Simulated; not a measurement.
ZnBrI (Janus 1T monolayer) was relaxed with 5 functionals, cell and atoms free, the symmetry of the start kept (meshes: PBE 12×12×1, r2SCAN 6×6×1, PBEsol 6×6×1, LDA 6×6×1, HSE06 6×6×1). The cell comes from a prototype generator: it can be a known phase or a hypothetical one. Spin polarisation is off.

The LDA result:
```
CELL_PARAMETERS angstrom
3.82252 0.00000 0.00000
-1.91126 3.31040 0.00000
0.00000 0.00000 29.75312
ATOMIC_POSITIONS crystal
Zn 0.00000 0.00000 0.30500
Br 0.33333 0.66667 0.35229
I 0.66667 0.33333 0.25018
```
Two periodic directions, a and b.

In-plane lattice: a = 3.823 Å, b = 3.823 Å, γ = 120.0°; thickness between the outer nuclei 3.04 Å. Zn is surrounded by 3 Br at 2.62 Å and 3 I at 2.74 Å; Br is surrounded by 3 Zn at 2.62 Å; I is surrounded by 3 Zn at 2.74 Å.

**Question.** What lattice does HSE06 give?

**Answer.** a = 3.940 Å; the area differs by +6.3 % from LDA's. Around Zn lie 3 Br at 2.68 Å and 3 I at 2.81 Å; around Br lie 3 Zn at 2.68 Å; around I lie 3 Zn at 2.81 Å.

**Question.** What lattice does PBEsol give?

**Answer.** a = 3.877 Å; the area differs by +2.9 % from LDA's. Zn is surrounded by 3 Br at 2.65 Å and 3 I at 2.78 Å; Br is surrounded by 3 Zn at 2.65 Å; I is surrounded by 3 Zn at 2.78 Å.

**Question.** Held at the r2SCAN cell, what mean stress do LDA and PBE find, and does its sign point to their own minimum?

**Answer.** Yes. LDA -2.05 N/m, and its relaxed area is -5.4 % from r2SCAN's; PBE +0.67 N/m, and its relaxed area is +1.7 % from r2SCAN's. Compression counts positive, so a positive stress asks for a larger cell.

Wall time of the runs with 3 atoms in the input: LDA single point, 4.7 s; PBE band structure, 5.5 s; LDA relaxation, 7.6 s; PBEsol relaxation, 8.9 s; PBE relaxation, 22 s; r2SCAN relaxation, 25 s; HSE06 relaxation, 6.3 min. They ran on 4 threads of Intel Xeon 6975P-C (Granite Rapids). The times give a sense of scale, and aren't a controlled comparison. The hosts were shared, and the program was a development build.
